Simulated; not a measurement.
## Competing defect configurations in rocksalt KF, charge 0

Calculated with an electronic-structure code (density functional theory, PAW, plane waves); no spin–orbit coupling unless a column names it. Supercell F32K30Ga2, charge 0, a = 10.612 Å, b = 10.612 Å, c = 10.612 Å, α = 90.00°, β = 90.00°, γ = 90.00°, the single k point (¼, ¼, ¼). All starts hold the same atoms, so total energies compare directly. Each was relaxed with PBEsol in a fixed cell; other functionals are single points on PBEsol atoms.

Starts (places in fractions of the cell):
- start 1: Ga started on a K site and Ga started on a K site, 6.50 Å apart at the start at (0.500, 0.500, 0.500; 0.250, 0.250, 0.000)
- start 2: Ga started on a K site and Ga started on a K site, 9.19 Å apart at the start at (0.500, 0.500, 0.500; 0.000, 0.000, 0.000)
- start 3: Ga started on a K site and Ga started on a K site, 3.75 Å apart at the start at (0.500, 0.500, 0.500; 0.250, 0.250, 0.500)
- start 4: Ga started on a K site and Ga started on a K site, 5.31 Å apart at the start at (0.500, 0.500, 0.500; 0.000, 0.500, 0.500)

Problem. Which start is likely to end lowest, and by about how much?

Solution. PBEsol: start 4, by 0.59 eV over the next; r²SCAN: start 4, by 0.86 eV over the next.

```csv
start,PBEsol energy above the lowest (eV),r²SCAN energy above the lowest (eV),"moment (μB, PBEsol)",nearest atoms at the end (Å)
start 1,0.69,1.06,0 (no spin),"F 2.57, F 2.58, F 2.59, F 2.63"
start 2,0.59,0.86,0 (no spin),"F 2.24, F 2.30, F 2.31, F 2.99"
start 3,0.71,1.08,0 (no spin),"F 2.60, F 2.60, F 2.62, F 2.62"
start 4,0.00,0.00,0 (no spin),"F 1.96, F 2.21, F 2.21, F 3.14"
```

The functionals agree on the lowest. By r²SCAN the Boltzmann weight of the second against the lowest is about 4e-05 at 1000 K, before site counts and vibrations. By r²SCAN, against the pair started farthest apart (start 2), the nearest (start 3) lies 0.22 eV higher, and the lowest (start 4) binds by 0.86 eV; the far pair isn't yet free of its partner and images.

Nearest atoms count from the first placed atom, else from the first vacant site. Each end is a point of small forces, not tested as a minimum, and a lower structure may exist that no start reached.

Wall time of the runs with 64 atoms in the input: r2SCAN single point (4 runs), 5.6 to 7.3 s each; PBEsol relaxation (4 runs), 5.4 to 14 s each. They ran on one NVIDIA GB300 GPU, with 8 threads of Arm Neoverse V2. Launch command: `dft run in.yaml --threads 8 --pin off --max-ram 118750MiB --runs-dir r --events-out ev --progress --plain --backend cuda --devices 0,`. Each time covers all that its run computed. The hosts were shared with other jobs. The program was a development build.
